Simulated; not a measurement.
Theory: DFT PBE, scalar-relativistic, plane waves, PAW. All cells share a 420 eV cutoff and Γ-centred k meshes spaced at most about 0.3 Å⁻¹ (about 0.25 or finer for metals, 2π included). No spin polarisation in the final relaxations.

These are static total energies at zero pressure.

Two relaxed structures of GeSb3Te:

A.

Space group R-3m:H (No. 166). a = 6.508 Å, b = 6.508 Å, c = 13.197 Å, α = 90.00°, β = 90.00°, γ = 120.00°
| atom | site | symmetry | x | y | z |
| --- | --- | --- | --- | --- | --- |
| Ge | 3b | -3m | 0.3333 | 0.6667 | 0.1667 |
| Sb | 9e | .2/m | 0.1667 | 0.3333 | 0.3333 |
| Te | 3a | -3m | 0.0000 | 0.0000 | 0.0000 |

B.

Space group Pm-3m (No. 221). a = 5.362 Å, b = 5.362 Å, c = 5.362 Å, α = 90.00°, β = 90.00°, γ = 90.00°
| atom | site | symmetry | x | y | z |
| --- | --- | --- | --- | --- | --- |
| Ge | 1b | m-3m | 0.5000 | 0.5000 | 0.5000 |
| Sb | 3c | 4/mm.m | 0.5000 | 0.5000 | 0.0000 |
| Te | 1a | m-3m | 0.0000 | 0.0000 | 0.0000 |

Question: Which is lower in energy, and by how much?

Answer: A is lower, by 297 meV/atom. A has space group R-3m (No. 166), 32.3 Å³/atom and no gap on its mesh; B has the antiperovskite type, space group Pm-3m (No. 221), 30.8 Å³/atom and no gap. Counting all near atoms (for each partner element, those within 1.25 times its shortest distance or 1.15 times the sum of covalent radii, where it is the nearest in units of that sum or under 1.3; the shortest distance is added where it is long for a bond), A has Ge 6, Sb 8, Te 6 and B has Ge 6, Sb 2, Te 12 from 3.8 Å. The lower one is the more open, so pressure narrows the difference. Even the lower one lies +0.32 eV/atom against the reference forms of the elements (uncorrected), so neither is stable at this level. Both come from invented guesses. A third cell relaxed alike, in P4mm, lies 121 meV/atom below the lower of the two.

Spin–orbit coupling, which can matter for Sb and Te, is left out. A magnetic state wasn't ruled out in cells without spin, among them R-3m, Pm-3m. Cells relaxed within their symmetry can be saddle points.

Time and hardware: 3 of the runs behind this (PBE cell relaxation; inputs of 5 atoms) took 62 s to 5 min of wall time each, on one thread of Intel Xeon at 2.7 GHz. Launch command: `dft run input.yaml --threads 1 --pin off --max-ram 2560MiB --backend cpu --events-out ev --progress --plain --runs-dir out`. The hosts were shared with other jobs. The program was a development build.
